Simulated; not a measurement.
**Relaxing Te₂As**

These are results of an electronic-structure code, DFT r2SCAN, scalar-relativistic, plane waves, PAW, not measurements. Cutoff 500 eV, Γ-centred k mesh, Gaussian smearing, no spin polarisation in the final step.

The start puts Te₂As on the anti-rutile structure type (P4_2/mnm, No. 136), with As in place of Ti, Te in place of O, at a guessed volume.

```
CELL_PARAMETERS angstrom
6.58712 0.00000 0.00000
0.00000 6.58712 0.00000
0.00000 0.00000 4.24277
ATOMIC_POSITIONS crystal
Te 0.30600 0.30600 0.00000
Te 0.19400 0.80600 0.50000
Te 0.69400 0.69400 0.00000
Te 0.80600 0.19400 0.50000
As 0.00000 0.00000 0.00000
As 0.50000 0.50000 0.50000
```

Cell and atoms relax at zero pressure; the relaxation can't lower the symmetry of the start.

Energies over the elements count from the elements' standard structures at the same level, with no empirical corrections.

Q: Describe the relaxed structure.

A: It keeps P4_2/mnm (No. 136). The result has the rutile structure. Conventional cell: a = 6.694 Å, c = 4.217 Å. Around Te lie 3 As at 2.83–2.84 Å; As is coordinated by 6 Te at 2.83–2.84 Å.

Space group P4_2/mnm (No. 136). a = 6.694 Å, b = 6.694 Å, c = 4.217 Å, α = 90.00°, β = 90.00°, γ = 90.00°
| atom | site | symmetry | x | y | z |
| --- | --- | --- | --- | --- | --- |
| Te | 4f | m.2m | 0.2990 | 0.2990 | 0.0000 |
| As | 2a | m.mm | 0.0000 | 0.0000 | 0.0000 |

Q: What are its volume, energy, density and gap?

A: The volume per atom is 31.50 Å³. The density is 5.80 g/cm³ and the energy over the elements is 0.32 eV/atom. The gap on the 6×6×10 mesh is 0 eV (a metal).

The final run used a 6×6×10 mesh on its 6-atom cell and 0.10 eV smearing. The k mesh leaves about 4 meV/atom of noise in metals. Spin–orbit coupling is left out. Symmetry constrained the relaxation, so the result can be a saddle point. The steps took roughly 6 core-minutes in all.

Hardware for the timed run behind this: one thread of Intel Xeon 6975P-C (Granite Rapids). The host was shared, and the program was a development build.
